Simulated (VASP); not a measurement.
**VASP 6.6.1 run: MgF2**

INCAR

```
NBANDS = 15
IBRION = 2
EDIFFG = -5E-3
NELM = 68
ISIF = 3
NELECT = 16.1
ISMEAR = -1
LREAL = .FALSE.
NSW = 40
GGA = CA
LCHARG = .FALSE.
LASPH = .TRUE.
PREC = Accurate
SIGMA = 0.02
LWAVE = .FALSE.
EDIFF = 1E-7
ENCUT = 600
```

KPOINTS

```
KPOINTS created by Atomic Simulation Environment
0
Gamma
8 8 8
0 0 0
```

POSCAR

```
Mg F
 1.0000000000000000
    -0.0000000000000000    2.4992912633663296    2.4992912633663296
     2.4992912633663296   -0.0000000000000000    2.4992912633663296
     2.4992912633663296    2.4992912633663296   -0.0000000000000000
 Mg  F
   1   2
Cartesian
 -0.0000000000000000  0.0000000000000000 -0.0000000000000000
  1.2496456316831648  1.2496456316831648  1.2496456316831648
  3.7489368950494950  3.7489368950494950  3.7489368950494950
```

The recommended LDA PAW datasets give the neutral cell 16 valence electrons.

Command

```
mpirun -np 1 vasp_std
```

How does this run end, and what does it give?

It converged. Results: relaxed cell vector lengths 3.482, 3.482, 3.482 Å; relaxed cell volume 29.84 Å³.

OSZICAR

```
N       E                     dE             d eps       ncg     rms          rms(c)
DAV:   1     0.673634070665E+02    0.67363E+02   -0.97698E+03   942   0.113E+03
DAV:   2    -0.154626662906E+02   -0.82826E+02   -0.77948E+02  1052   0.239E+02
DAV:   3    -0.178455201208E+02   -0.23829E+01   -0.23801E+01  1094   0.386E+01
DAV:   4    -0.178538245572E+02   -0.83044E-02   -0.83043E-02  1045   0.258E+00
DAV:   5    -0.178538585455E+02   -0.33988E-04   -0.33988E-04  1080   0.155E-01    0.675E+00
DAV:   6    -0.165225417836E+02    0.13313E+01   -0.30318E+00  1017   0.165E+01    0.201E+00
DAV:   7    -0.164801931071E+02    0.42349E-01   -0.39381E-02   975   0.167E+00    0.123E+00
DAV:   8    -0.164563585602E+02    0.23835E-01   -0.26628E-02  1017   0.183E+00    0.192E-01
DAV:   9    -0.164560982020E+02    0.26036E-03   -0.94385E-04  1073   0.289E-01    0.606E-02
DAV:  10    -0.164561318103E+02   -0.33608E-04   -0.24112E-05  1010   0.478E-02    0.727E-03
DAV:  11    -0.164561316337E+02    0.17660E-06   -0.44829E-06  1066   0.210E-02    0.788E-03
DAV:  12    -0.164561310655E+02    0.56817E-06   -0.10254E-06  1038   0.998E-03    0.169E-03
DAV:  13    -0.164561310359E+02    0.29628E-07   -0.11803E-07   617   0.345E-03
   1 F= -.16456131E+02 E0= -.16455962E+02  d E =-.164561E+02
       N       E                     dE             d eps       ncg     rms          rms(c)
DAV:   1    -0.168286626671E+02   -0.37253E+00   -0.49242E+00   898   0.227E+01    0.480E+00
DAV:   2    -0.164850034704E+02    0.34366E+00   -0.96238E-01   954   0.955E+00    0.613E-01
DAV:   3    -0.164804623801E+02    0.45411E-02   -0.18293E-02   912   0.117E+00    0.320E-01
DAV:   4    -0.164778677197E+02    0.25947E-02   -0.17122E-03  1045   0.438E-01    0.703E-02
DAV:   5    -0.164778241602E+02    0.43560E-04   -0.13539E-04   912   0.998E-02    0.117E-02
DAV:   6    -0.164778289388E+02   -0.47785E-05   -0.24605E-06  1017   0.133E-02    0.225E-03
DAV:   7    -0.164778288633E+02    0.75452E-07   -0.19986E-07   960   0.440E-03
   2 F= -.16477829E+02 E0= -.16477660E+02  d E =-.216978E-01
```

Standard output (part)

```
POSCAR found type information on POSCAR MgF
 POSCAR found :  2 types and       3 ions
 LDA part: xc-table for (Slater(with rela. corr.)+CA(PZ))
 , standard interpolation
 POSCAR, INCAR and KPOINTS ok, starting setup
 WAVECAR not read
 entering main loop
 the old and the new charge density differ
    0.675E+00
 curvature:   0.00 expect dE= 0.000E+00 dE for cont linesearch  0.000E+00
 search vector abs. value=  0.419E-01
 bond charge predicted
 trial-energy change:   -0.021698  1 .order   -0.021090   -0.041854   -0.000326
 reached required accuracy - stopping structural energy minimisation
```

| ionic step | ΔE (meV/atom) | volume (Å³) | largest force (eV/Å) | pressure (GPa) | electronic steps |
| --- | --- | --- | --- | --- | --- |
| 1 | 0.0 | 31.22 | 0.000 | -4.78 | 13 |
| 2 | -7.2 | 29.84 | 0.000 | -0.04 | 7 |

The cell is charged and sits in a uniform background.

On sound settings the LDA relaxation ends at 27.91 Å³.

Timing: the VASP run behind this (3 atoms in its input) needed 21 s (wall time) on one MPI rank of Intel Xeon Platinum 8488C. The host was shared, so the time is rough.
